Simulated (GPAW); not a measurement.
A calculation with GPAW 26.7.0 of CrB (cli, Cartesian positions):

The input CrB.xyz:

```xyz
2
Lattice="0.0000000000 2.0796800000 2.0796800000 2.0796800000 0.0000000000 2.0796800000 2.0796800000 2.0796800000 0.0000000000" Properties=species:S:1:pos:R:3 pbc="T T T"
Cr     2.0796800000      2.0796800000      2.0796800000
B      0.0000000000      0.0000000000      0.0000000000
```

Potentials or basis: GPAW PAW data sets (gpaw-data 1.2.1), pw.

Run with:

```console
$ OMP_NUM_THREADS=1 gpaw run CrB.xyz -p 'mode=PW(800),xc=PBE,kpts={size:(11,11,11),gamma:True},occupations={name:fermi-dirac,width:0.05},nbands=14,convergence={density:1e-05,energy:1e-05},maxiter=150,txt=gpaw.txt' --properties efsMm -w gs.gpw --modify 'atoms.set_initial_magnetic_moments([3.0, 0.0])'
```

The cell was built by a generator and needn't be a form met in nature.

Task: Write the same calculation in another form: ASE script, structure typed inline.

Result: As run:

Contents of run.py:

```python
from ase import Atoms
from ase.dft.bandgap import bandgap
from ase.io import write
from ase.units import Bohr, GPa
from gpaw import GPAW, PW
from gpaw.elf import elf_from_dft_calculation

atoms = Atoms(['Cr', 'B'],
              cell=[[0.0, 2.07968, 2.07968],
                    [2.07968, 0.0, 2.07968],
                    [2.07968, 2.07968, 0.0]],
              scaled_positions=[[0.5, 0.5, 0.5],
                                [0.0, 0.0, 0.0]],
              pbc=True)
atoms.set_initial_magnetic_moments([3.0, 0.0])

calc = GPAW(mode=PW(800),
            xc='PBE',
            kpts={'size': (11, 11, 11), 'gamma': True},
            occupations={'name': 'fermi-dirac', 'width': 0.05},
            nbands=14,
            convergence={'density': 1e-05, 'energy': 1e-05},
            maxiter=150,
            txt='gpaw.txt')
atoms.calc = calc
energy = atoms.get_potential_energy()
forces = atoms.get_forces()
stress = atoms.get_stress()
calc.write('gs.gpw')
write('result.traj', atoms)
print(f'Energy: {energy:.6f} eV')
print('Forces (eV/A):')
print(forces.round(4))
print('Stress (GPa):', (stress / GPa).round(3))
print('Moments:', calc.get_magnetic_moments().round(3))
print('Fermi level:', round(calc.get_fermi_level(), 4), 'eV')
print(f'Gap: {bandgap(calc)[0]:.4f} eV, direct: {bandgap(calc, direct=True)[0]:.4f} eV')

# fields on the real-space grid
write('density.cube', atoms, data=calc.get_pseudo_density() * Bohr**3)
write('potential.cube', atoms, data=calc.get_electrostatic_potential())
write('spin.cube', atoms, data=(calc.get_pseudo_density(spin=0) - calc.get_pseudo_density(spin=1)) * Bohr**3)
write('elf.cube', atoms, data=elf_from_dft_calculation(calc).data)
```

Potentials or basis: GPAW PAW data sets (gpaw-data 1.2.1), pw.

Run with:

```sh
$ OMP_NUM_THREADS=1 python run.py
```

Both were run:

|  | cli, Cartesian positions | ASE script, structure typed inline |
| --- | --- | --- |
| Pressure | 1.9 GPa | 1.9 GPa |
| Band gap on the k mesh | none (metal or under the smearing width) | none (metal or under the smearing width) |
| Net moment | 0.00 μB per cell | 0.00 μB per cell |

Keys that steer only the numerical path or the files written may differ.

Caveat: the starting moments collapsed, and a magnetic state may lie lower.

Of two timed runs behind this (PBE single point; inputs of 2 atoms), the shorter needed 29 s of wall time and the longer 30 s, on one thread of Arm Neoverse V2. The hosts were shared with other jobs.
